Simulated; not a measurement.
The calculation used DFT PBE, scalar-relativistic, plane waves, PAW. All cells share a 420 eV cutoff and Γ-centred k meshes spaced at most about 0.3 Å⁻¹ (about 0.25 or finer for metals, 2π included). No spin polarisation.

All energies are static (0 K, no zero-point motion).

Two forms of HfZr3Te8 were relaxed alike.

A. Space group C2/m (No. 12), monoclinic, a = 14.165 Å, b = 7.943 Å, c = 6.889 Å, β = 90.0°. Around Zr on a site of symmetry 2/m lie 6 Te at 2.92 Å; Zr on a site of symmetry 2 is surrounded by 6 Te at 2.91–2.92 Å; Hf has 6 Te at 2.90 Å; Te on a site of symmetry m is surrounded by 1 Hf at 2.90 Å and 2 Zr at 2.92 Å; Te on a site of symmetry 1 is surrounded by 1 Hf at 2.90 Å and 2 Zr at 2.92 Å; 1 more site not described.

B. Space group C2/m (No. 12), monoclinic, a = 13.755 Å, b = 7.942 Å, c = 9.876 Å, β = 134.1°. Zr on a site of symmetry 2/m is surrounded by 6 Te at 2.92 Å; Zr on a site of symmetry -1 has 6 Te at 2.92 Å; Hf has 6 Te at 2.90 Å; around Te on a site of symmetry m lie 3 Zr at 2.92 Å; Te on a second site of symmetry m is surrounded by 1 Hf at 2.90 Å and 2 Zr at 2.92 Å; 1 more site not described.

Question: Which arrangement of the elements on these sites is preferred, and by what margin?

Answer: They are level within the accuracy (under 1 meV/atom apart). The two share one framework of sites and differ in which element sits where. A has Zr and Hf ordered on cadmium iodide sites, space group C2/m (No. 12), 32.3 Å³/atom and no gap on its mesh; B has Zr and Hf ordered on cadmium iodide sites, space group C2/m (No. 12), 32.3 Å³/atom and no gap. Counting Te atoms around Hf and Zr (those within 1.25 times the shortest such distance or 1.15 times the sum of covalent radii, 1.27 where that leaves under three), A and B both have Hf 6, Zr 6. Both come from invented guesses. Shaken at random and relaxed again, B came back.

For metals, differences of a few meV/atom aren't resolved. Weakly bound directions are ill-defined at this level, which has no dispersion term (C2/m at 32.3 Å³/atom), and this can change margins and order among such cells. These runs have no spin–orbit coupling, which can matter for Hf and Te. Cells without such a test can be saddle points.
